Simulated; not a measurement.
Two states of EuBPd$_{3}$

```
Eu Pd B
1.0
     4.17366    0.00112   -0.00166
     0.00112    4.18038   -0.00360
    -0.00166   -0.00360    4.17348
Eu Pd B
1 3 1
Direct
  0.04381 0.00671 0.95842
  0.99120 0.55834 0.49959
  0.48840 0.96743 0.52262
  0.47845 0.50043 0.03833
  0.47937 0.52050 0.52582
```

The numbers come from plane-wave PAW DFT: PBE, 420 eV, 4×4×4 (shifted by 0, 0.5, 0 steps) k points, fermi-dirac occupations (width 0.15 eV). Nothing was relaxed.

State A: no moments (no spin polarisation). State B: Eu1 up (collinear spin).

Which state is lower, and how do they differ?

State B is lower by 1296.5 meV an atom at zero smearing; in free energy at this smearing B lies -1187.0 meV an atom from A.

| state | free energy (meV/atom) | largest moment in a small sphere (μB) | net moment (μB/cell) | gap on mesh (eV) | pressure (GPa) | largest force (eV/Å) |
| --- | --- | --- | --- | --- | --- | --- |
| A | 1187.0 | 0.00 | 0.00 | metal | 27.9 | 4.66 |
| B | 0.0 | 6.45 | 6.72 | metal | 30.4 | 4.76 |

Origin: a strained cell with displaced atoms, so it need not be a known compound. Caveats: the k mesh is coarse if the cell is a metal; atoms or cell far from equilibrium; f shells without a U or exact exchange are poorly placed; open f shell without moments.

Time and hardware: of two timed runs behind this (inputs of 5 atoms), the shorter took 7.2 s of wall time and the longer 14 s, on one thread (processor not recorded). Launch command: `dft run input.yaml --threads 1 --pin off --max-ram 2560MiB --backend cpu --events-out ev --progress --plain --runs-dir out`. The program was a development build.
